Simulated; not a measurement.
**BaTiO3 with Sr replacing Ba: Gradients around a point defect**

Defect: Sr replacing Ba, neutral cell, 40 atoms; a supercell of BaTiO3 (cubic perovskite type, Pm-3m) built from a diffraction structure from the COD, with the ions relaxed around the defect (PBE).

Space group Pm-3m (No. 221); a = 8.0120 Å.

```
site  Wyckoff  site symmetry       x       y       z
  Sr       1a           m-3m  0.0000  0.0000  0.0000
 Ba2       3d         4/mm.m  0.0000  0.0000  0.5000
 Ba4       3c         4/mm.m  0.0000  0.5000  0.5000
 Ba8       1b           m-3m  0.5000  0.5000  0.5000
  Ti       8g            .3m  0.7511  0.7511  0.7511
 O17      12i           m.m2  0.0000  0.7527  0.7527
 O21      12j           m.m2  0.5000  0.7509  0.7509
```

One atom of each set is listed.

Computed with an electronic-structure code: DFT, r2SCAN, plane waves and PAW, scalar-relativistic, 500 eV cutoff, Γ-centred 3×3×3 k-points, Fermi–Dirac smearing 0.01 eV.

C_Q = eQV_zz/h, which is 24.18 MHz for Q = 1 b and V_zz = 10²¹ V/m²; η = (V_xx − V_yy)/V_zz.

Moments used: Q(87Sr) = 305.0 mb; Q(17O) = -25.58 mb; Q(47Ti) = 302.0 mb; Q(137Ba) = 236.0 mb.

The last gradient column comes from a run on the pure host: its own cell of 5 atoms at the same lattice, r2SCAN, 8×8×8 k-points, ions relaxed with PBE. Small differences can come from the two k-meshes.

Question: What gradients do the nuclei at and around the defect feel?

Answer: The run is not spin-polarised.

| site | atoms alike | distance (Å) | V_zz (10²¹ V/m²) | η | C_Q (MHz) | V_zz (η) in the pure host |
| --- | --- | --- | --- | --- | --- | --- |
| Sr | 1 | 0.00 | 0.00 | – | 0 | Ba 0.00 |
| O17 | 12 | 2.80 | 2.83 | 0.18 | -1.75 | 3.00 (0.00) |
| Ti | 8 | 3.45 | -0.18 | 0.00 | -1.35 | 0.00 |
| Ba2 | 3 | 4.01 | -0.55 | 0.00 | -3.16 | 0.00 |
| O21 | 12 | 4.90 | 3.00 | 0.03 | -1.85 | 3.00 (0.00) |
| Ba4 | 3 | 5.67 | -1.17 | 0.00 | -6.69 | 0.00 |
| Ba8 | 1 | 6.94 | 0.00 | – | 0 | 0.00 |

Against the pure host, among the host's own atoms, the gradient tensor moves most on Ba4 at 5.67 Å, by 1.17 along its most changed direction (V_zz from 0.00 to -1.17); on Ba8, the farthest listed (6.94 Å), it moves by 0.00.

The impurity has 12 O at 2.80 Å.

The defect repeats with the cell of 40 atoms, so it feels its images. Ba2, O21, Ba4 and Ba8 lie about as near to a second image as to the first, so V_zz and η there (zeros too) aren't those beside a lone defect. The relaxation keeps the site symmetry m-3m of the start, so the impurity can't leave its site; a start off the site could end lower. This high-symmetry form of BaTiO3 is unstable when cold, to polar off-centring of Ti. The symmetry of the cell holds that distortion back, wholly or in part, and it would change the field gradients, the more the larger the distortion. Without spin–orbit coupling (the program notes it for Ba) the gradients can shift by some per cent, and by up to a factor of two, as the program warns.

The run took 1.9 min of wall time (1.9 min of CPU time) and 2 GiB at its peak, on 1 thread of Arm Neoverse V1 (aarch64; 8 cores open to the job, memory cap 3.0 GiB, no GPU), a shared host with a load of 0.3 a core.
